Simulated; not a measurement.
Cu6Sn5 at a changed volume: ⁶³Cu nuclear quadrupole resonance

Cell: a structure deposited in the COD, relaxed with PBE at fixed cell and then changed (volume scaled by 1.03).

Space group C2/c (No. 15); a = 11.1453, b = 7.3602, c = 9.9384 Å, β = 98.81°.

```
site  Wyckoff  site symmetry       x       y       z
 Cu1       8f              1  0.6017  0.9719  0.2037
 Cu5       8f              1  0.8067  0.0043  0.6098
 Cu9       4a             -1  0.0000  0.0000  0.0000
Cu11       4e              2  0.5000  0.6607  0.2500
Sn13       8f              1  0.3917  0.1623  0.5282
Sn17       8f              1  0.7859  0.1549  0.3575
Sn21       4e              2  0.5000  0.2989  0.2500
```

One atom of each set is listed; the run and its k-mesh use a cell of 22 atoms with edges of 6.68, 6.68, 9.94 Å.

Level of theory: DFT, PBE, plane waves and PAW, scalar-relativistic, 420 eV cutoff, Γ-centred 6×6×4 k-points, Fermi–Dirac smearing 0.05 eV.

⁶³Cu: I = 3/2, Q = -220.0 mb (year-2017 value). Static lattice, zero field.

Q: At which frequencies do the ⁶³Cu NQR lines lie?

A: For I = 3/2 there is one line, ν = (|C_Q|/2)(1 + η²/3)^½.

```tsv
site	atoms	V_zz (10²¹ V/m²)	C_Q (MHz)	η	line frequencies (MHz)
Cu1	4	-2.22	11.8	0.45	6.11
Cu5	4	-2.10	11.2	0.52	5.83
Cu9	2	-2.43	12.9	0.72	7.00
Cu11	2	0.68	-3.62	0.89	2.04
```

Q: And for ⁶⁵Cu (I = 3/2, Q = -204.0 mb) on Cu9?

A: C_Q scales with Q to 12.0 MHz, with lines at 6.49 MHz.

With no gap above 0.1 eV, as in a metal, the gradients can converge slowly in k. Without spin–orbit coupling (the program notes it for Sn) the gradients can shift by some per cent, and by up to a factor of two, as the program warns.

Time and hardware: the run behind this (22 atoms in its input) took 2.2 min of wall time on 4 threads of Arm Neoverse V2. Command: `dft run input.yaml --threads 4 --pin off --max-ram 8192MiB --backend cpu --events-out ev --progress --plain --runs-dir out`. The host was shared with other jobs. The program was a development build.
